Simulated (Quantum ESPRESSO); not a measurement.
# HfGe (Pm-3m) in Quantum ESPRESSO: further runs, part 3 of 3

Quantum ESPRESSO 7.5. Earlier steps stand in the parts before.

## Step 4: Phonon dispersion, PBEsol

The input, pw.in:

```
&CONTROL
  calculation = 'scf'
  prefix = 'pwscf'
  outdir = './tmp'
  pseudo_dir = './pseudo'
  tprnfor = .true.
  tstress = .true.
  disk_io = 'low'
/
&SYSTEM
  ibrav = 0
  nat = 2
  ntyp = 2
  ecutwfc = 45
  ecutrho = 360
  nbnd = 20
  occupations = 'smearing'
  smearing = 'mv'
  degauss = 0.01469973
/
&ELECTRONS
  conv_thr = 4d-10
  electron_maxstep = 120
  mixing_beta = 0.5
/
ATOMIC_SPECIES
Hf   178.4900 hf_pbesol_v1.uspp.F.UPF
Ge    72.6300 ge_pbesol_v1.4.uspp.F.UPF
CELL_PARAMETERS angstrom
   3.5957693100    0.0000000000    0.0000000000
   0.0000000000    3.5957693100    0.0000000000
   0.0000000000    0.0000000000    3.5957693100
ATOMIC_POSITIONS crystal
Hf     0.0000000000    0.0000000000    0.0000000000
Ge     0.5000000000    0.5000000000    0.5000000000
K_POINTS automatic
6 6 6 0 0 0
```

The input, relax.in:

```
&CONTROL
  calculation = 'vc-relax'
  prefix = 'pwscf'
  outdir = './tmp'
  pseudo_dir = './pseudo'
  tprnfor = .true.
  tstress = .true.
  disk_io = 'low'
  nstep = 40
  forc_conv_thr = 0.0001
  etot_conv_thr = 1d-06
/
&SYSTEM
  ibrav = 0
  nat = 2
  ntyp = 2
  ecutwfc = 45
  ecutrho = 360
  nbnd = 20
  occupations = 'smearing'
  smearing = 'mv'
  degauss = 0.01469973
/
&ELECTRONS
  conv_thr = 4d-10
  electron_maxstep = 120
  mixing_beta = 0.5
/
&IONS
  ion_dynamics = 'bfgs'
/
&CELL
  cell_dynamics = 'bfgs'
  press = 0
  press_conv_thr = 0.2
/
ATOMIC_SPECIES
Hf   178.4900 hf_pbesol_v1.uspp.F.UPF
Ge    72.6300 ge_pbesol_v1.4.uspp.F.UPF
CELL_PARAMETERS angstrom
   3.5957693100    0.0000000000    0.0000000000
   0.0000000000    3.5957693100    0.0000000000
   0.0000000000    0.0000000000    3.5957693100
ATOMIC_POSITIONS crystal
Hf     0.0000000000    0.0000000000    0.0000000000
Ge     0.5000000000    0.5000000000    0.5000000000
K_POINTS automatic
6 6 6 0 0 0
```

The input, scf2.in:

```
&CONTROL
  calculation = 'scf'
  prefix = 'pwscf'
  outdir = './tmp'
  pseudo_dir = './pseudo'
  tprnfor = .true.
  tstress = .true.
  disk_io = 'low'
/
&SYSTEM
  ibrav = 0
  nat = 2
  ntyp = 2
  ecutwfc = 45
  ecutrho = 360
  nbnd = 20
  occupations = 'smearing'
  smearing = 'mv'
  degauss = 0.01469973
/
&ELECTRONS
  conv_thr = 1d-13
  electron_maxstep = 120
  mixing_beta = 0.5
  startingpot = 'file'
  startingwfc = 'file'
/
ATOMIC_SPECIES
Hf   178.4900 hf_pbesol_v1.uspp.F.UPF
Ge    72.6300 ge_pbesol_v1.4.uspp.F.UPF
CELL_PARAMETERS angstrom
   3.3043648218    0.0000000000    0.0000000000
   0.0000000000    3.3043648218    0.0000000000
   0.0000000000    0.0000000000    3.3043648218
ATOMIC_POSITIONS crystal
Hf     0.0000000000    0.0000000000    0.0000000000
Ge     0.5000000000    0.5000000000    0.5000000000
K_POINTS automatic
6 6 6 0 0 0
```

The input, ph.in:

```
phonon_bands of HfGe
&INPUTPH
  prefix = 'pwscf'
  outdir = './tmp'
  tr2_ph = 1d-18
  fildyn = 'dyn'
  niter_ph = 90
  alpha_mix(1) = 0.4
  ldisp = .true.
  nq1 = 2
  nq2 = 2
  nq3 = 2
/
```

The input, q2r.in:

```
&INPUT
  fildyn = 'dyn'
  zasr = 'crystal'
  flfrc = 'fc'
/
```

The input, matdyn.in:

```
&INPUT
  asr = 'crystal'
  flfrc = 'fc'
  flfrq = 'freq'
  q_in_cryst_coord = .true.
  flvec = ' '
/
80
 0.0000000000  0.0000000000  0.0000000000
 0.0000000000  0.0500000000  0.0000000000
 0.0000000000  0.1000000000  0.0000000000
 0.0000000000  0.1500000000  0.0000000000
 0.0000000000  0.2000000000  0.0000000000
 0.0000000000  0.2500000000  0.0000000000
 0.0000000000  0.3000000000  0.0000000000
 0.0000000000  0.3500000000  0.0000000000
 0.0000000000  0.4000000000  0.0000000000
 0.0000000000  0.4500000000  0.0000000000
 0.0000000000  0.5000000000  0.0000000000
 0.0500000000  0.5000000000  0.0000000000
 0.1000000000  0.5000000000  0.0000000000
 0.1500000000  0.5000000000  0.0000000000
 0.2000000000  0.5000000000  0.0000000000
 0.2500000000  0.5000000000  0.0000000000
 0.3000000000  0.5000000000  0.0000000000
 0.3500000000  0.5000000000  0.0000000000
 0.4000000000  0.5000000000  0.0000000000
 0.4500000000  0.5000000000  0.0000000000
 0.5000000000  0.5000000000  0.0000000000
 0.4642857143  0.4642857143  0.0000000000
 0.4285714286  0.4285714286  0.0000000000
 0.3928571429  0.3928571429  0.0000000000
 0.3571428571  0.3571428571  0.0000000000
 0.3214285714  0.3214285714  0.0000000000
 0.2857142857  0.2857142857  0.0000000000
 0.2500000000  0.2500000000  0.0000000000
 0.2142857143  0.2142857143  0.0000000000
 0.1785714286  0.1785714286  0.0000000000
 0.1428571429  0.1428571429  0.0000000000
 0.1071428571  0.1071428571  0.0000000000
 0.0714285714  0.0714285714  0.0000000000
 0.0357142857  0.0357142857  0.0000000000
 0.0000000000  0.0000000000  0.0000000000
 0.0277777778  0.0277777778  0.0277777778
 0.0555555556  0.0555555556  0.0555555556
 0.0833333333  0.0833333333  0.0833333333
 0.1111111111  0.1111111111  0.1111111111
 0.1388888889  0.1388888889  0.1388888889
 0.1666666667  0.1666666667  0.1666666667
 0.1944444444  0.1944444444  0.1944444444
 0.2222222222  0.2222222222  0.2222222222
 0.2500000000  0.2500000000  0.2500000000
 0.2777777778  0.2777777778  0.2777777778
 0.3055555556  0.3055555556  0.3055555556
 0.3333333333  0.3333333333  0.3333333333
 0.3611111111  0.3611111111  0.3611111111
 0.3888888889  0.3888888889  0.3888888889
 0.4166666667  0.4166666667  0.4166666667
 0.4444444444  0.4444444444  0.4444444444
 0.4722222222  0.4722222222  0.4722222222
 0.5000000000  0.5000000000  0.5000000000
 0.4666666667  0.5000000000  0.4666666667
 0.4333333333  0.5000000000  0.4333333333
 0.4000000000  0.5000000000  0.4000000000
 0.3666666667  0.5000000000  0.3666666667
 0.3333333333  0.5000000000  0.3333333333
 0.3000000000  0.5000000000  0.3000000000
 0.2666666667  0.5000000000  0.2666666667
 0.2333333333  0.5000000000  0.2333333333
 0.2000000000  0.5000000000  0.2000000000
 0.1666666667  0.5000000000  0.1666666667
 0.1333333333  0.5000000000  0.1333333333
 0.1000000000  0.5000000000  0.1000000000
 0.0666666667  0.5000000000  0.0666666667
 0.0333333333  0.5000000000  0.0333333333
 0.0000000000  0.5000000000  0.0000000000
 0.5000000000  0.5000000000  0.0000000000
 0.5000000000  0.5000000000  0.0454545455
 0.5000000000  0.5000000000  0.0909090909
 0.5000000000  0.5000000000  0.1363636364
 0.5000000000  0.5000000000  0.1818181818
 0.5000000000  0.5000000000  0.2272727273
 0.5000000000  0.5000000000  0.2727272727
 0.5000000000  0.5000000000  0.3181818182
 0.5000000000  0.5000000000  0.3636363636
 0.5000000000  0.5000000000  0.4090909091
 0.5000000000  0.5000000000  0.4545454545
 0.5000000000  0.5000000000  0.5000000000
```

The input, matdyn_dos.in:

```
&INPUT
  asr = 'crystal'
  flfrc = 'fc'
  dos = .true.
  fldos = 'phdos'
  nk1 = 9
  nk2 = 9
  nk3 = 9
  deltaE = 0.5
  flvec = ' '
  flfrq = ' '
/
```

The input, matdyn_mesh.in:

```
&INPUT
  asr = 'crystal'
  flfrc = 'fc'
  flfrq = 'mesh'
  q_in_cryst_coord = .true.
  flvec = ' '
/
512
 0.06250000  0.06250000  0.06250000
 0.06250000  0.06250000  0.18750000
 0.06250000  0.06250000  0.31250000
[... 509 further points of the even 8 x 8 x 8 mesh, shifted by half a step ...]
```

Potentials or basis: GBRV 1.5 PBEsol.

Started as:

```bash
$ OMP_NUM_THREADS=1 mpirun -n 4 pw.x -nk 4 -in pw.in > pw.out
$ OMP_NUM_THREADS=1 mpirun -n 4 pw.x -nk 4 -in relax.in > relax.out
$ OMP_NUM_THREADS=1 mpirun -n 4 pw.x -nk 4 -in scf2.in > scf2.out
$ OMP_NUM_THREADS=1 mpirun -n 4 ph.x -nk 4 -in ph.in > ph.out
$ OMP_NUM_THREADS=1 mpirun -n 1 q2r.x -in q2r.in > q2r.out
$ OMP_NUM_THREADS=1 mpirun -n 1 matdyn.x -in matdyn.in > matdyn.out
$ OMP_NUM_THREADS=1 mpirun -n 1 matdyn.x -in matdyn_dos.in > matdyn_dos.out
$ OMP_NUM_THREADS=1 mpirun -n 1 matdyn.x -in matdyn_mesh.in > matdyn_mesh.out
```

pw.out:

```text
This program is part of the open-source Quantum ESPRESSO suite
     for quantum simulation of materials; please cite
[... 6 lines left out ...]
     using ibrav=0 with symmetry is DISCOURAGED, use correct ibrav instead

     K-points division:     npool     =       4
     Subspace diagonalization in iterative solution of the eigenvalue problem:
     a serial algorithm will be used

     G-vector sticks info
     --------------------
     sticks:   dense  smooth     PW     G-vecs:    dense   smooth      PW
     Sum        1321     665    213                36257    12893    2205

     Using Slab Decomposition

     bravais-lattice index     =            0
     lattice parameter (alat)  =       6.7950  a.u.
     unit-cell volume          =     313.7416 (a.u.)^3
     number of atoms/cell      =            2
     number of atomic types    =            2
     number of electrons       =        26.00
     number of Kohn-Sham states=           20
     kinetic-energy cutoff     =      45.0000  Ry
     charge density cutoff     =     360.0000  Ry
     scf convergence threshold =      4.0E-10
     mixing beta               =       0.5000
     number of iterations used =            8  plain     mixing
     Exchange-correlation= SLA  PW   PSX  PSC
                           (   1   4  10   8   0   0   0)

     celldm(1)=   6.795019  celldm(2)=   0.000000  celldm(3)=   0.000000
     celldm(4)=   0.000000  celldm(5)=   0.000000  celldm(6)=   0.000000

     crystal axes: (cart. coord. in units of alat)
[... 84 lines left out ...]

     negative rho (up, down):  1.165E-01 0.000E+00
     Starting wfcs are   22 randomized atomic wfcs

     Self-consistent Calculation

     iteration #  1     ecut=    45.00 Ry     beta= 0.50
     Davidson diagonalization with overlap
     ethr =  1.00E-02,  avg # of iterations =  3.2

     negative rho (up, down):  1.110E-01 0.000E+00
[... 76 lines left out ...]
     iteration # 10     ecut=    45.00 Ry     beta= 0.50
     Davidson diagonalization with overlap
     ethr =  9.62E-11,  avg # of iterations =  2.0

     negative rho (up, down):  1.128E-01 0.000E+00

     End of self-consistent calculation

          k = 0.0000 0.0000 0.0000 (  1575 PWs)   bands (ev):

   -51.6626 -20.1642 -20.1642 -20.1642 -13.0900 -13.0900 -13.0843 -13.0843
   -13.0843   0.7797  10.0741  10.0741  12.5218  12.5218  12.5218  13.8184
    13.8931  13.8931  13.8931  21.1270
[... 105 lines left out ...]
   -51.6537 -20.2584 -20.2584 -20.2279 -13.0915 -13.0900 -13.0900 -13.0685
   -13.0644   4.3215   7.8243   7.8243   8.8858  11.8886  13.5429  13.5429
    15.3291  15.6720  17.5691  18.9427

          k =-0.5000-0.5000-0.5000 (  1568 PWs)   bands (ev):

   -51.6529 -20.2553 -20.2553 -20.2553 -13.0902 -13.0902 -13.0902 -13.0643
   -13.0643   4.9799   7.6484   7.6484   7.6484  14.0015  14.0015  14.0015
    15.3577  15.3577  16.4643  17.8608

     the Fermi energy is    11.1453 ev

!    total energy              =    -371.72069460 Ry
     estimated scf accuracy    <          1.2E-10 Ry
     smearing contrib. (-TS)   =      -0.00123580 Ry
     internal energy E=F+TS    =    -371.71945880 Ry

     The total energy is F=E-TS. E is the sum of the following terms:
     one-electron contribution =    -148.64015973 Ry
     hartree contribution      =      91.18684796 Ry
     xc contribution           =    -132.64316819 Ry
     ewald contribution        =    -181.62297884 Ry

     convergence has been achieved in  10 iterations

     negative rho (up, down):  1.128E-01 0.000E+00

     Forces acting on atoms (cartesian axes, Ry/au):

     atom    1 type  1   force =     0.00000000    0.00000000    0.00000000
     atom    2 type  2   force =     0.00000000    0.00000000    0.00000000

     Total force =     0.000000     Total SCF correction =     0.000000

     Computing stress (Cartesian axis) and pressure

     negative rho (up, down):  1.128E-01 0.000E+00
          total   stress  (Ry/bohr**3)                   (kbar)     P=     -192.64
  -0.00130954   0.00000000   0.00000000         -192.64        0.00        0.00
   0.00000000  -0.00130954   0.00000000            0.00     -192.64        0.00
   0.00000000   0.00000000  -0.00130954            0.00        0.00     -192.64

=------------------------------------------------------------------------------=
   JOB DONE.
=------------------------------------------------------------------------------=
```

Run time: 6.5 min. Hardware: 4 MPI ranks of Arm Neoverse V1, shared host; peak memory 0.6 GiB.

What came out:

```yaml
Free_energy: -5058.2933 eV
Relaxed_volume: 18.04 Å³/atom
Relaxed_cell: a = 3.304 Å, b = 3.304 Å, c = 3.304 Å, α = 90.00°, β = 90.00°, γ = 90.00°
Space_group_after_relaxing_to_0.05_Å: Pm-3m (No. 221)
Pressure_after_relaxing: -0.3 GPa
Band_gap_on_the_k_mesh: none (metal or under the smearing width)
Highest_phonon_frequency: 187 cm⁻¹
Most_unstable_mode: 61i cm⁻¹
```

Step by step:
```csv
step,energy change (eV),largest force (eV/Å),pressure (GPa),volume (Å³)
1,0.0000,0.0000,-19.26,46.49
2,-0.4735,0.0000,-14.50,42.07
3,-0.7836,0.0000,0.35,35.99
4,-0.7837,0.0000,-0.10,36.11
5,-0.7837,0.0000,0.00,36.08
```

Final structure:
```
Hf Ge
1.0
     3.30436    0.00000    0.00000
     0.00000    3.30436    0.00000
     0.00000    0.00000    3.30436
Hf Ge
1 1
Cartesian
  0.0000 0.0000 0.0000
  1.6522 1.6522 1.6522
```

Phonon frequencies in cm⁻¹ (negative: imaginary):
```tsv
q point	frequencies
(0.000, 0.000, 0.000)	0 0 0 152 152 152
(0.000, 0.350, 0.000)	-55 -55 91 121 121 158
(0.200, 0.500, 0.000)	-47 -42 54 97 154 167
(0.464, 0.464, 0.000)	-28 -22 25 65 186 186
(0.214, 0.214, 0.000)	-48 -45 79 124 135 163
(0.028, 0.028, 0.028)	-10 -10 16 151 152 152
(0.222, 0.222, 0.222)	-30 -30 48 138 149 149
(0.417, 0.417, 0.417)	58 84 84 130 130 143
(0.367, 0.500, 0.367)	51 55 94 116 147 149
(0.133, 0.500, 0.133)	-59 -18 52 111 145 164
(0.500, 0.500, 0.091)	-19 -19 38 69 184 184
(0.500, 0.500, 0.409)	84 84 96 114 133 133
```

Phonon frequencies at the corners of the path (cm⁻¹, interpolated; i marks imaginary ones):
| point | frequencies |
| --- | --- |
| Γ | 0 0 0 152 152 152 |
| X | 61i 61i 102 111 111 160 |
| M | 26i 26i 27 63 187 187 |
| R | 100 100 100 118 118 118 |

Phonon states per cell in windows of 20 cm⁻¹ (negative: imaginary):
```csv
from (cm⁻¹),total,Hf,Ge
-60,0.72,0.59,0.13
-40,0.58,0.45,0.14
-20,0.25,0.18,0.07
0,0.21,0.14,0.07
20,0.20,0.14,0.06
40,0.50,0.36,0.13
60,0.47,0.35,0.11
80,0.25,0.09,0.17
100,0.48,0.05,0.43
120,0.52,0.09,0.43
140,0.78,0.24,0.54
160,0.97,0.29,0.68
180,0.05,0.02,0.03
```

Caveat: the mesh is thin for the phonons of a metal; some modes are imaginary; the volume moved by over 15 % at a fixed basis, so the end points are rough; the q mesh is small, so phonon branches between its points and thermal values are rough. The run has no spin-orbit coupling, so splittings on Hf are missing.

## Step 5: The runs side by side

```csv
level,potentials or basis,form of the LDA correlation,gap on the mesh (eV),pressure (GPa)
LDA,GBRV 1.5 LDA,PZ81,none,-0.3
PBE,GBRV 1.5 PBE,-,none,-0.2
PBEsol,GBRV 1.5 PBEsol,-,none,-0.3
```

Alike in all rows: task phonon dispersion; no spin polarisation; cell relaxed; k mesh 6 × 6 × 6; cutoff (eV) 612; smearing cold 0.2 eV.

Caveats: the mesh is thin for the phonons of a metal; some modes are imaginary; the volume moved by over 15 % at a fixed basis, so the end points are rough.

Total energies depend on the potentials used, so only differences within one code and one set of settings carry meaning.
